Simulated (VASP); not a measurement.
**A VASP 6.6.1 single-point calculation on GeSe**

INCAR

```
GGA = PE
PREC = Accurate
LREAL = .FALSE.
NSW = 0
IBRION = -1
ENCUT = 520
ISIF = 2
NBANDS = 17
NELM = 120
SIGMA = 0.02
LWAVE = .FALSE.
ISMEAR = -1
LCHARG = .FALSE.
EDIFF = 1E-9
LASPH = .TRUE.
```

KPOINTS

```
KPOINTS created by Atomic Simulation Environment
0
Gamma
8 8 8
0 0 0
```

POSCAR

```
Ge Se
 1.0000000000000000
     0.0000000000000000    2.8108905653999998    2.8952172824000000
     2.8108905653999998    0.0000000000000000    2.8952172824000000
     2.8108905653999998    2.8108905653999998    0.0000000000000000
 Ge  Se
   1   1
Cartesian
  0.0000000000000000  0.0000000000000000  0.0000000000000000
  2.8108905653999998  2.8108905653999998  2.8952172824000004
```

The recommended PBE PAW datasets give the neutral cell 20 valence electrons.

Command

```
mpirun -np 1 vasp_std
```

OSZICAR

```
N       E                     dE             d eps       ncg     rms          rms(c)
DAV:   1     0.116134592707E+03    0.11613E+03   -0.10049E+04  2165   0.239E+03
DAV:   2     0.576539544511E+01   -0.11037E+03   -0.10610E+03  2174   0.438E+02
DAV:   3    -0.819353206380E+01   -0.13959E+02   -0.13860E+02  2410   0.101E+02
DAV:   4    -0.853553002176E+01   -0.34200E+00   -0.34175E+00  2497   0.159E+01
DAV:   5    -0.853994791364E+01   -0.44179E-02   -0.44176E-02  2493   0.212E+00    0.295E+00
DAV:   6    -0.843219640149E+01    0.10775E+00   -0.29181E-01  2927   0.337E+00    0.179E+00
DAV:   7    -0.843369067774E+01   -0.14943E-02   -0.46221E-02  2314   0.106E+00    0.888E-01
DAV:   8    -0.843571761766E+01   -0.20269E-02   -0.59607E-03  2646   0.889E-01    0.107E-01
DAV:   9    -0.843560809518E+01    0.10952E-03   -0.85492E-04  2850   0.350E-01    0.392E-02
DAV:  10    -0.843565045959E+01   -0.42364E-04   -0.10295E-04  2421   0.733E-02    0.128E-02
DAV:  11    -0.843565246815E+01   -0.20086E-05   -0.20224E-05  2825   0.623E-02    0.247E-03
DAV:  12    -0.843565259827E+01   -0.13013E-06   -0.15552E-06  2653   0.140E-02    0.157E-03
DAV:  13    -0.843565240133E+01    0.19695E-06   -0.12009E-07  2537   0.490E-03    0.571E-04
DAV:  14    -0.843565234767E+01    0.53660E-07   -0.19624E-08  2344   0.929E-04    0.131E-04
DAV:  15    -0.843565236723E+01   -0.19568E-07   -0.22653E-09  2644   0.598E-04    0.984E-05
DAV:  16    -0.843565237220E+01   -0.49686E-08   -0.12258E-10  1231   0.168E-04    0.167E-05
DAV:  17    -0.843565236988E+01    0.23265E-08   -0.20215E-11  1172   0.374E-05    0.105E-05
DAV:  18    -0.843565237150E+01   -0.16275E-08   -0.71009E-12  1132   0.156E-05    0.169E-06
DAV:  19    -0.843565237136E+01    0.14370E-09   -0.38693E-12  1118   0.706E-06
   1 F= -.84356524E+01 E0= -.84355270E+01  d E =-.250825E-03
```

From OUTCAR

```
k-points           NKPTS =     59   k-points in BZ     NKDIM =     59   number of bands    NBANDS=     17

   NELECT =      20.0000    total number of electrons

   dimension x,y,z NGX =    30 NGY =   30 NGZ =   30
   dimension x,y,z NGXF=    60 NGYF=   60 NGZF=   60

  energy-cutoff  :      520.00
  volume of cell :       45.75
      direct lattice vectors                 reciprocal lattice vectors
     0.000000000  2.810890565  2.895217282    -0.177879568  0.177879568  0.172698610
     2.810890565  0.000000000  2.895217282     0.177879568 -0.177879568  0.172698610
     2.810890565  2.810890565  0.000000000     0.177879568  0.177879568 -0.172698610

 k-points in reciprocal lattice and weights: KPOINTS created by Atomic Simulation Env
   0.00000000  0.00000000  0.00000000       0.002
   0.12500000  0.00000000  0.00000000       0.016
   0.25000000  0.00000000  0.00000000       0.016
   0.37500000  0.00000000  0.00000000       0.016
   0.50000000  0.00000000  0.00000000       0.008
   0.12500000  0.12500000  0.00000000       0.004
   0.25000000  0.12500000  0.00000000       0.016
   0.37500000  0.12500000  0.00000000       0.016
   ...

 E-fermi :   4.9534

 k-point     1 :       0.0000    0.0000    0.0000
  band No.  band energies     occupation
      1     -20.2650      2.00000
      2     -20.2598      2.00000
      3     -20.2598      2.00000
      4     -20.2531      2.00000
      5     -20.2511      2.00000
      6      -9.7670      2.00000
      7      -0.7215      2.00000
      8       2.5500      2.00000
      9       2.5500      2.00000
     10       2.8956      2.00000
     11       8.3688      0.00000
     12       9.1376      0.00000
     13       9.1376      0.00000
     14      10.7808      0.00000
     15      11.0444      0.00000
     16      11.0444      0.00000
     17      12.9016      0.00000

 k-point     2 :       0.1250    0.0000    0.0000
  band No.  band energies     occupation
      1     -20.2651      2.00000
      2     -20.2596      2.00000
      3     -20.2594      2.00000
      4     -20.2534      2.00000
      5     -20.2506      2.00000
      6      -9.6202      2.00000
      7      -1.3897      2.00000
      8       2.5793      2.00000
      9       2.7395      2.00000
     10       3.1242      2.00000
     11       7.6858      0.00000
     12       8.3405      0.00000
     13       8.3758      0.00000
     14      10.9425      0.00000
     15      11.3069      0.00000
     16      11.4293      0.00000
     17      13.9494      0.00000

 k-point     3 :       0.2500    0.0000    0.0000
  band No.  band energies     occupation
      1     -20.2656      2.00000
      2     -20.2591      2.00000
      3     -20.2587      2.00000
      4     -20.2538      2.00000
      5     -20.2494      2.00000
      6      -9.2109      2.00000
      7      -2.6985      2.00000
      8       2.6806      2.00000
      9       2.7823      2.00000
     10       3.7625      2.00000
     11       6.5465      0.00000
     12       7.0443      0.00000
     13       7.0952      0.00000
     14      11.4550      0.00000
     15      12.4578      0.00000
     16      12.5089      0.00000
     17      16.1529      0.00000

 ...

  Total        0.2824369      0.2824369     -0.8283532      0.0000000      0.0000000      0.0000000
  in kB        9.8908346      9.8908346    -29.0086228      0.0000000      0.0000000      0.0000000
  external PRESSURE =      -3.0756512 kB  Pullay stress =       0.0000000 kB

 POSITION                                       TOTAL-FORCE (eV/Angst)
 -----------------------------------------------------------------------------------
      0.00000      0.00000      0.00000        -0.000000      0.000000      0.000000
      2.81089      2.81089      2.89522         0.000000     -0.000000     -0.000000
 -----------------------------------------------------------------------------------
    total drift:                               -0.000000      0.000000      0.000000

  FREE ENERGIE OF THE ION-ELECTRON SYSTEM (eV)
  ---------------------------------------------------
  free  energy   TOTEN  =        -8.4356523714 eV

  energy  without entropy=       -8.4354015463  energy(sigma->0) =       -8.43552696
```

It converged. Results: gap between bands v and c on the k mesh 0.07 eV; least direct gap on the k mesh 0.07 eV; pressure -0.3 GPa. Band v is the last that the valence electrons fill when counted band by band, and c is the next.

On sound settings PBE gives a gap of 0.07 eV on its mesh and a pressure of -0.3 GPa for the intended cell.

The run took about 48 s on one core of a shared host (Intel Xeon Platinum 8488C) and held 0.2 GiB at most.
